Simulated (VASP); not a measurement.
# C on the N site in AlN, part 2 of 16

How easily does C on the N site form in AlN? The host is relaxed first, then a supercell is run with and without the defect. The start is a cell from a database of measured crystal structures.

VASP 6.6.1, plane waves and PAW; the level of theory is named at each step.

So far. Step 2 (The host at zero pressure): The run ended after 3 ionic steps, 0.009 eV below its first step, once forces and stress met EDIFFG = -0.02. The relaxed cell has a = 3.128, c = 5.018 Å (conventional setting).

The database entry behind the starting cell differs from later determinations by our own check (inner coordinate u about 0.002 short), so it need not match the best structure at ambient conditions.

## Step 3: The host's dielectric tensor, for the charge correction

Level of this step: PBE; plane waves and PAW (Al, N) (VASP).

Charged cells interact with their images through the host's screening, so the correction needs its dielectric constant.

File INCAR:

```
SYSTEM = AlN
PREC = Accurate
ENCUT = 400
EDIFF = 1E-08
NELM = 120
ISMEAR = 0
SIGMA = 0.05
LREAL = .FALSE.
ALGO = Normal
GGA = PE
NBANDS = 14
LWAVE = .FALSE.
LCHARG = .FALSE.
LEPSILON = .TRUE.
IBRION = 8
NSW = 1
```

File POSCAR:

```
AlN
1.0
    3.1279508239      0.0000000000      0.0000000000
   -1.5639754120      2.7088848753      0.0000000000
    0.0000000000      0.0000000000      5.0178599264
Al N
2 2
Direct
    0.6666666667      0.3333333333      0.4993296511
    0.3333333333      0.6666666667      0.9993296511
    0.6666666667      0.3333333333      0.8806703489
    0.3333333333      0.6666666667      0.3806703489
```

File KPOINTS:

```
Automatic mesh
0
Gamma
6 6 3
0 0 0
```

Potentials, in the order of the species: Al and N (PBE family, release 64).

On the command line:

```sh
export OMP_NUM_THREADS=5
mpirun -np 1 vasp_std
```

Log:

```text
[... set-up lines as in an earlier step ...]
 entering main loop
       N       E                     dE             d eps       ncg     rms          rms(c)
DAV:   1     0.354169577687E+02    0.35417E+02   -0.64557E+03   400   0.831E+02
DAV:   2    -0.312101743711E+02   -0.66627E+02   -0.62067E+02   528   0.178E+02
DAV:   3    -0.343931282923E+02   -0.31830E+01   -0.31728E+01   524   0.413E+01
DAV:   4    -0.344133752120E+02   -0.20247E-01   -0.20245E-01   452   0.387E+00
DAV:   5    -0.344136173528E+02   -0.24214E-03   -0.24213E-03   500   0.426E-01    0.120E+01
DAV:   6    -0.297693264377E+02    0.46443E+01   -0.13080E+01   446   0.258E+01    0.427E+00
DAV:   7    -0.297884194663E+02   -0.19093E-01   -0.60056E-01   452   0.551E+00    0.299E+00
DAV:   8    -0.297827536788E+02    0.56658E-02   -0.67644E-02   428   0.247E+00    0.615E-01
DAV:   9    -0.297774260146E+02    0.53277E-02   -0.16246E-02   512   0.904E-01    0.257E-01
DAV:  10    -0.297781077459E+02   -0.68173E-03   -0.27823E-03   434   0.342E-01    0.153E-01
DAV:  11    -0.297779995029E+02    0.10824E-03   -0.25536E-04   470   0.114E-01    0.394E-02
DAV:  12    -0.297780015041E+02   -0.20012E-05   -0.11749E-05   476   0.301E-02    0.846E-03
DAV:  13    -0.297780010405E+02    0.46360E-06   -0.69970E-06   494   0.189E-02    0.634E-03
DAV:  14    -0.297780008635E+02    0.17696E-06   -0.44765E-07   488   0.542E-03    0.214E-03
DAV:  15    -0.297780008909E+02   -0.27315E-07   -0.59148E-08   506   0.181E-03    0.116E-04
DAV:  16    -0.297780008952E+02   -0.43781E-08   -0.14644E-09   310   0.314E-04
   1 F= -.29778001E+02 E0= -.29778001E+02  d E =-.308269E-14
 Linear response reoptimize wavefunctions to high precision
DAV:   1    -0.297780008992E+02   -0.39797E-08   -0.27365E-10   328   0.153E-04
DAV:   2    -0.297780008992E+02   -0.38938E-11   -0.39213E-11   280   0.545E-05
 Linear response G [H, r] |phi>, progress :
  Direction:   1
       N       E                     dE             d eps       ncg     rms
RMM:   1    -0.621315211145E+02   -0.62132E+02    0.92244E+01   929   0.698E+01
RMM:   2    -0.542483632984E+02    0.78832E+01   -0.34433E+00   668   0.142E+01
RMM:   3    -0.542733787249E+02   -0.25015E-01   -0.53432E-02   697   0.144E+00
RMM:   4    -0.542727005631E+02    0.67816E-03   -0.56007E-03   749   0.222E-01
RMM:   5    -0.542722431798E+02    0.45738E-03   -0.20660E-04   754   0.373E-02
RMM:   6    -0.542722364408E+02    0.67390E-05   -0.10742E-04   778   0.736E-03
RMM:   7    -0.542722301818E+02    0.62590E-05   -0.63744E-05   778   0.194E-03
RMM:   8    -0.542722307802E+02   -0.59844E-06   -0.46910E-05   737   0.102E-03
RMM:   9    -0.542722308825E+02   -0.10231E-06   -0.42705E-05   624   0.861E-04
RMM:  10    -0.542722309121E+02   -0.29538E-07   -0.49040E-05   568   0.843E-04
RMM:  11    -0.542722310048E+02   -0.92718E-07   -0.52734E-05   561   0.847E-04
RMM:  12    -0.542722308157E+02    0.18908E-06   -0.22212E-05   552   0.848E-04
 Linear response G [H, r] |phi>, progress :
  Direction:   2
       N       E                     dE             d eps       ncg     rms
RMM:   1    -0.671784879139E+02   -0.67178E+02    0.12596E+01   890   0.688E+01
RMM:   2    -0.626510338387E+02    0.45275E+01   -0.50600E+00   655   0.127E+01
RMM:   3    -0.624713938022E+02    0.17964E+00   -0.35771E-01   691   0.131E+00
RMM:   4    -0.624412911248E+02    0.30103E-01   -0.22076E-02   746   0.203E-01
RMM:   5    -0.624395032001E+02    0.17879E-02   -0.34555E-03   758   0.340E-02
RMM:   6    -0.624392080489E+02    0.29515E-03   -0.47709E-04   782   0.662E-03
RMM:   7    -0.624391549146E+02    0.53134E-04    0.54919E-05   785   0.171E-03
RMM:   8    -0.624391464294E+02    0.84852E-05    0.13806E-04   733   0.877E-04
RMM:   9    -0.624391477097E+02   -0.12802E-05    0.12927E-04   624   0.742E-04
RMM:  10    -0.624391473177E+02    0.39198E-06    0.16282E-04   573   0.729E-04
RMM:  11    -0.624391474404E+02   -0.12267E-06    0.15531E-04   573   0.734E-04
RMM:  12    -0.624391470018E+02    0.43858E-06    0.14915E-04   562   0.733E-04
 Linear response G [H, r] |phi>, progress :
  Direction:   3
       N       E                     dE             d eps       ncg     rms
RMM:   1    -0.666201594674E+02   -0.66620E+02    0.32604E+01   871   0.683E+01
RMM:   2    -0.583795490046E+02    0.82406E+01   -0.28916E+00   644   0.130E+01
RMM:   3    -0.584041346767E+02   -0.24586E-01   -0.34030E-02   677   0.131E+00
RMM:   4    -0.584047677428E+02   -0.63307E-03   -0.64378E-04   722   0.200E-01
RMM:   5    -0.584047849681E+02   -0.17225E-04   -0.23097E-05   722   0.327E-02
RMM:   6    -0.584047859352E+02   -0.96713E-06   -0.26713E-06   757   0.624E-03
RMM:   7    -0.584047859687E+02   -0.33480E-07   -0.34041E-06   724   0.141E-03
RMM:   8    -0.584047859663E+02    0.23650E-08   -0.10277E-05   666   0.563E-04
RMM:   9    -0.584047860724E+02   -0.10605E-06   -0.32865E-06   544   0.417E-04
RMM:  10    -0.584047860704E+02    0.19711E-08   -0.37396E-06   492   0.402E-04
RMM:  11    -0.584047860870E+02   -0.16539E-07   -0.27939E-06   487   0.402E-04
RMM:  12    -0.584047860826E+02    0.43414E-08   -0.24361E-06   469   0.402E-04
 Linear response to external field (no local field effect), progress :
  Direction:   1
       N       E                     dE             d eps       ncg     rms          rms(c)
RMM:   1    -0.351577690999E+00   -0.35158E+00   -0.11557E+00   819   0.294E+00
RMM:   2    -0.361362608603E+00   -0.97849E-02   -0.43401E-03   679   0.386E-01
RMM:   3    -0.361452963481E+00   -0.90355E-04   -0.74146E-05   699   0.429E-02
RMM:   4    -0.361454948341E+00   -0.19849E-05   -0.21659E-06   716   0.660E-03
RMM:   5    -0.361455000801E+00   -0.52460E-07   -0.79490E-08   720   0.110E-03
RMM:   6    -0.361455002172E+00   -0.13710E-08   -0.22930E-08   595   0.209E-04
 change of polarisation eV/A/(eV/A) component  1 :     0.723    -0.241    -0.063
 dielectric tensor                  component  1 :     4.077    -1.025    -0.270
 Linear response to external field (no local field effect), progress :
  Direction:   2
       N       E                     dE             d eps       ncg     rms          rms(c)
RMM:   1    -0.488567928625E+00   -0.48857E+00   -0.17788E+00   807   0.315E+00
RMM:   2    -0.500062682966E+00   -0.11495E-01   -0.56958E-03   669   0.399E-01
RMM:   3    -0.500167482231E+00   -0.10480E-03   -0.89901E-05   707   0.454E-02
RMM:   4    -0.500169634163E+00   -0.21519E-05   -0.28629E-06   721   0.691E-03
RMM:   5    -0.500169690502E+00   -0.56339E-07   -0.75359E-08   720   0.116E-03
RMM:   6    -0.500169692083E+00   -0.15814E-08   -0.37865E-09   587   0.218E-04
 change of polarisation eV/A/(eV/A) component  2 :    -0.241     1.000    -0.054
[...]
RMM:   2    -0.430718151577E+00   -0.98875E-02   -0.49261E-03  1643   0.378E-01    0.975E-01
RMM:   3    -0.424425354314E+00    0.62928E-02   -0.76400E-03  1642   0.555E-01    0.593E-01
RMM:   4    -0.450914844437E+00   -0.26489E-01   -0.12098E-02  1698   0.723E-01    0.879E-02
RMM:   5    -0.455123938355E+00   -0.42091E-02   -0.23232E-04  1687   0.114E-01    0.153E-02
RMM:   6    -0.455617298119E+00   -0.49336E-03   -0.64915E-06  1796   0.193E-02    0.613E-03
RMM:   7    -0.455901250564E+00   -0.28395E-03   -0.17172E-06  1762   0.960E-03    0.646E-04
RMM:   8    -0.455899794446E+00    0.14561E-05   -0.38844E-08  1831   0.753E-04    0.297E-04
RMM:   9    -0.455899013602E+00    0.78084E-06    0.60803E-08  1781   0.578E-04    0.807E-05
RMM:  10    -0.455899454183E+00   -0.44058E-06    0.29431E-08  1390   0.911E-05    0.150E-05
RMM:  11    -0.455899351280E+00    0.10290E-06    0.43660E-07  1052   0.649E-05    0.452E-06
 change of polarisation eV/A/(eV/A) component  2 :    -0.146     0.828    -0.000
 dielectric tensor                  component  2 :    -0.620     4.523    -0.000
 Linear response to external field, progress :
  Direction:   3
       N       E                     dE             d eps       ncg     rms          rms(c)
RMM:   1    -0.449949066678E+00   -0.44995E+00   -0.16948E+00   786   0.295E+00
RMM:   2    -0.460743288678E+00   -0.10794E-01   -0.46713E-03   652   0.351E-01    0.994E-01
RMM:   3    -0.455875364021E+00    0.48679E-02   -0.64715E-03   637   0.529E-01    0.605E-01
RMM:   4    -0.483580812438E+00   -0.27705E-01   -0.10367E-02   663   0.694E-01    0.841E-02
RMM:   5    -0.487220397569E+00   -0.36396E-02   -0.16386E-04   679   0.922E-02    0.253E-02
RMM:   6    -0.488243688741E+00   -0.10233E-02   -0.21717E-05   695   0.328E-02    0.775E-03
RMM:   7    -0.488616384631E+00   -0.37270E-03   -0.26952E-06   688   0.123E-02    0.963E-04
RMM:   8    -0.488617357663E+00   -0.97303E-06   -0.80518E-08   725   0.173E-03    0.344E-04
RMM:   9    -0.488618012416E+00   -0.65475E-06   -0.77143E-09   714   0.650E-04    0.300E-05
RMM:  10    -0.488616322677E+00    0.16897E-05    0.29815E-08   546   0.764E-05    0.157E-05
RMM:  11    -0.488616205664E+00    0.11701E-06    0.21477E-07   466   0.637E-05    0.306E-06
 change of polarisation eV/A/(eV/A) component  3 :    -0.064    -0.054     0.891
 dielectric tensor                  component  3 :    -0.271    -0.231     4.794
 Linear response DOF=            4
 Linear response progress:
  Degree of freedom:   1/  4
       N       E                     dE             d eps       ncg     rms          rms(c)
RMM:   1    -0.629806624372E-02   -0.62981E-02    0.25452E-03  3718   0.779E-01
RMM:   2    -0.570472897815E-02    0.59334E-03   -0.47770E-04  2614   0.154E-01    0.842E-02
RMM:   3    -0.559051752261E-02    0.11421E-03   -0.89979E-05  2727   0.584E-02    0.464E-02
RMM:   4    -0.559067600259E-02   -0.15848E-06   -0.74074E-05  2619   0.589E-02    0.839E-03
RMM:   5    -0.558259841306E-02    0.80776E-05   -0.62987E-07  2777   0.133E-02    0.122E-03
RMM:   6    -0.558133153991E-02    0.12669E-05   -0.29806E-07  2890   0.213E-03    0.559E-04
RMM:   7    -0.557935087914E-02    0.19807E-05   -0.88439E-07  2879   0.975E-04    0.515E-05
RMM:   8    -0.557939994217E-02   -0.49063E-07   -0.10322E-07  3015   0.114E-04    0.292E-05
RMM:   9    -0.557935913519E-02    0.40807E-07   -0.41037E-08  2961   0.477E-05    0.510E-06
RMM:  10    -0.557935308879E-02    0.60464E-08   -0.10498E-08  3078   0.103E-05    0.310E-06
 first order change of Fermi-energy  -0.74758E-01
 force on displaced ion       1 direction 1 : -15.018  -0.000  -0.000
 Born effective charge ion    1 direction 1 :   2.515  -0.000   0.000
 Linear response progress:
  Degree of freedom:   2/  4
       N       E                     dE             d eps       ncg     rms          rms(c)
RMM:   1    -0.193391593478E-01   -0.19339E-01   -0.19919E-03  1352   0.126E+00
RMM:   2    -0.113610886413E-01    0.79781E-02   -0.15839E-03   773   0.350E-01    0.108E-01
RMM:   3    -0.109983274261E-01    0.36276E-03    0.10462E-04   807   0.128E-01    0.504E-02
RMM:   4    -0.109578076559E-01    0.40520E-04   -0.21038E-04   836   0.468E-02    0.257E-02
RMM:   5    -0.109188513187E-01    0.38956E-04   -0.18151E-04   835   0.392E-02    0.629E-03
RMM:   6    -0.108973740437E-01    0.21477E-04   -0.20477E-05   841   0.115E-02    0.179E-03
RMM:   7    -0.108955275403E-01    0.18465E-05   -0.90136E-07   850   0.248E-03    0.440E-04
RMM:   8    -0.108954646057E-01    0.62935E-07    0.31463E-06   865   0.843E-04    0.188E-04
RMM:   9    -0.108959420279E-01   -0.47742E-06   -0.38635E-07   875   0.294E-04    0.275E-05
RMM:  10    -0.108959143603E-01    0.27668E-07   -0.22886E-07   896   0.452E-05    0.127E-05
RMM:  11    -0.108959218917E-01   -0.75315E-08   -0.38959E-07   867   0.320E-05    0.263E-06
RMM:  12    -0.108959056433E-01    0.16248E-07   -0.18220E-07   889   0.722E-06    0.168E-06
RMM:  13    -0.108958911820E-01    0.14461E-07   -0.87253E-09   776   0.495E-06    0.261E-07
RMM:  14    -0.108958903788E-01    0.80323E-09    0.54182E-09   581   0.371E-06    0.927E-08
 first order change of Fermi-energy   0.33769E+00
 force on displaced ion       1 direction 3 :  -0.000  -0.000 -20.385
 Born effective charge ion    1 direction 3 :   0.000   0.000   2.673
 Linear response progress:
  Degree of freedom:   3/  4
       N       E                     dE             d eps       ncg     rms          rms(c)
RMM:   1    -0.232286517115E+00   -0.23229E+00    0.24169E-01  3066   0.320E+00
RMM:   2    -0.234379117633E+00   -0.20926E-02   -0.36250E-03  2500   0.435E-01    0.175E-01
RMM:   3    -0.235346714757E+00   -0.96760E-03   -0.89491E-04  2388   0.196E-01    0.873E-02
RMM:   4    -0.237280525164E+00   -0.19338E-02   -0.84988E-04  2442   0.180E-01    0.229E-02
RMM:   5    -0.237284057759E+00   -0.35326E-05   -0.26228E-05  2840   0.377E-02    0.257E-03
RMM:   6    -0.237315148092E+00   -0.31090E-04   -0.42710E-07  2909   0.426E-03    0.114E-03
RMM:   7    -0.237312961319E+00    0.21868E-05   -0.53544E-10  2931   0.158E-03    0.840E-05
RMM:   8    -0.237312910683E+00    0.50635E-07    0.60265E-08  3037   0.166E-04    0.508E-05
RMM:   9    -0.237312835894E+00    0.74789E-07    0.11528E-09  2989   0.886E-05    0.349E-06
RMM:  10    -0.237312848470E+00   -0.12576E-07   -0.98945E-09  3059   0.301E-05    0.230E-06
RMM:  11    -0.237312847992E+00    0.47830E-09   -0.16664E-08  2828   0.250E-05    0.500E-07
 first order change of Fermi-energy   0.57724E-01
 force on displaced ion       3 direction 1 : -15.036  -0.001  -0.000
 Born effective charge ion    3 direction 1 :  -2.527   0.000   0.000
 Linear response progress:
  Degree of freedom:   4/  4
       N       E                     dE             d eps       ncg     rms          rms(c)
RMM:   1    -0.248748857452E+00   -0.24875E+00    0.25196E-01   916   0.318E+00
RMM:   2    -0.249735271805E+00   -0.98641E-03   -0.30490E-03   768   0.412E-01    0.179E-01
RMM:   3    -0.250089029720E+00   -0.35376E-03   -0.18358E-03   752   0.235E-01    0.820E-02
RMM:   4    -0.251416913910E+00   -0.13279E-02   -0.88535E-04   807   0.152E-01    0.232E-02
RMM:   5    -0.251605898284E+00   -0.18898E-03   -0.22408E-05   824   0.308E-02    0.690E-03
RMM:   6    -0.251693011961E+00   -0.87114E-04   -0.92940E-07   876   0.726E-03    0.250E-03
RMM:   7    -0.251685587162E+00    0.74248E-05   -0.12705E-07   857   0.301E-03    0.534E-04
RMM:   8    -0.251686548346E+00   -0.96118E-06   -0.13387E-08   891   0.418E-04    0.233E-04
RMM:   9    -0.251686163091E+00    0.38525E-06   -0.21799E-08   860   0.314E-04    0.262E-05
RMM:  10    -0.251686391230E+00   -0.22814E-06   -0.19421E-08   900   0.624E-05    0.130E-05
RMM:  11    -0.251686409044E+00   -0.17814E-07   -0.26882E-08   880   0.457E-05    0.309E-06
RMM:  12    -0.251686406604E+00    0.24398E-08   -0.76775E-08   892   0.275E-05    0.115E-06
 first order change of Fermi-energy  -0.33509E+00
 force on displaced ion       3 direction 3 :   0.000  -0.000 -18.807
 Born effective charge ion    3 direction 3 :   0.000   0.000  -2.697
 Born effective charges drift removed
 Linear response finished
```

Wall time 4.1 min (1 × NVIDIA H100 80GB HBM3, 81559 MiB with 1 MPI rank of AMD EPYC 7R13 (Zen 3), card shared with another run, shared host); peak memory 1.7 GiB.

[end of part 2 of 16]

[Lines on the potential files, build, host, timing and source positions are cut from VASP's logs without a mark.]

[Logs are printed without paths, hosts, clocks, repeated set-up lines and the standing remarks that a program may print on its own settings, such as how far it seeks lower states.]

[Hosts, paths, dates, database ids (printed as entryN), source tags and the programs' standing remarks are cut or masked in the printed files.]

[In band tables of VASP the shares of atoms and orbitals are scaled to a sum of 1 inside the atoms' spheres.]

[Runs that stopped without an error message from VASP are left out.]
